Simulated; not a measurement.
Computed with DFT PBE, scalar-relativistic, plane waves, PAW. All cells share a 420 eV cutoff and Γ-centred k meshes spaced about 0.3 Å⁻¹ or finer (0.25 for metals, 2π included). No spin polarisation.

Relaxed structures of Lu5F3, with energies over the first row. Coordination counts F atoms around Lu (those within 1.25 times the shortest such distance or 1.15 times the sum of covalent radii, 1.27 where that leaves under three; a plus sign parts nearer from farther groups; the shortest distance is added where it exceeds 1.18 times the sum of covalent radii; a slash parts the counts of unlike sites).

| # | form | sites | V (Å³/atom) | coordination | ΔE (meV/atom) |
| --- | --- | --- | --- | --- | --- |
| 1 | R-3m | Lu 6c, 6c, 3a; F 6c, 3b | 23.9 | Lu 2 from 4.1 Å/3 | 0 |
| 2 | I4/mcm | Lu 4c, 16l; F 8h, 4a | 22.3 | Lu 2+1/4 | 4 |

A further structure, relaxed alike:

```cif
data_structure
_symmetry_space_group_name_H-M 'Cmmm'
_symmetry_Int_Tables_number 65
_cell_length_a 8.7757
_cell_length_b 11.8869
_cell_length_c 3.4311
_cell_angle_alpha 90.000
_cell_angle_beta 90.000
_cell_angle_gamma 90.000
_cell_volume 357.92
loop_
_atom_site_label
_atom_site_type_symbol
_atom_site_symmetry_multiplicity
_atom_site_Wyckoff_symbol
_atom_site_fract_x
_atom_site_fract_y
_atom_site_fract_z
_atom_site_occupancy
Lu1 Lu 2 b 0.50000 0.00000 0.00000 1
Lu2 Lu 4 e 0.25000 0.25000 0.00000 1
Lu3 Lu 4 h 0.18211 0.00000 0.50000 1
F1 F 2 a 0.00000 0.00000 0.00000 1
F2 F 4 j 0.50000 0.65440 0.50000 1
```

**Question.** Where does it fall in the ranking, and at what energy?

**Answer.** It is the highest, 37 meV/atom above row 1, with space group Cmmm (No. 65) and 22.4 Å³/atom. Counting F atoms around Lu, this cell has Lu 4/4+2 from 3.0 Å/6+8 from 4.4 Å and row 1 has Lu 2 from 4.1 Å/3. Lu on a site of symmetry mmm is surrounded by 6 Lu at 3.28–3.43 Å and 4 Lu at 3.69 Å; Lu on a site of symmetry 2/m is surrounded by 4 F at 3.01 Å, 6 Lu at 3.43–3.48 Å, 2 F at 3.69 Å and 2 Lu at 3.69 Å; around Lu on a site of symmetry 2mm lie 4 F at 2.34–2.43 Å and 9 Lu at 3.20–3.48 Å; F on a site of symmetry mmm is surrounded by 4 Lu at 2.34 Å, 4 F at 2.51 Å, 2 F at 3.43 Å and 4 Lu at 3.69 Å; 1 more site not described.

For metals, differences of a few meV/atom aren't resolved. Cells relaxed within their symmetry can be saddle points.

Run times: 3 of the runs behind this (PBE cell relaxation; inputs of 8 to 16 atoms) needed 5.1 to 9.6 min of wall time each, on 1 to 4 threads of AMD EPYC 7R43 (Zen 3). Launch command of the longest: `dft run input.yaml --threads 1 --pin off --max-ram 2560MiB --backend cpu --events-out ev --progress --plain --runs-dir out`. The hosts were shared with other jobs. The program was a development build.
